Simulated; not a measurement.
# Single point on HfTe

System: artificial HfTe in an hcp lattice with alternating layers, strained and with atoms displaced, expanded.

Level of theory: PBE (all-electron PAW with datasets made for this cell, scalar-relativistic, cores by Dirac's equation, point nuclei). Sampling: 3×3×1 Γ-centred mesh with 0.15 eV Fermi–Dirac smearing (a coarse mesh, not converged over the zone). In metals such a mesh can move stress, forces and moments by their own size. No spin polarisation. Labels count atoms in the order given.

```
CELL_PARAMETERS angstrom
3.60432 0.09921 -0.15366
-1.71624 2.92378 0.10457
-0.25093 0.05230 5.61177
ATOMIC_POSITIONS crystal
Hf 0.06043 0.99280 0.24519
Te 0.37781 0.64213 0.74620
```

Forces in eV/Å:
```
Hf1  -0.087 -0.002 -0.113
Te2   0.087  0.002  0.113
```

Stress tensor (GPa, compression positive):
```
 -4.55   7.42  -0.39
  7.42 -15.01  -0.66
 -0.39  -0.66 -10.61
```

```yaml
Pressure: -10.06 GPa
Largest_force: 0.143 eV/Å
```
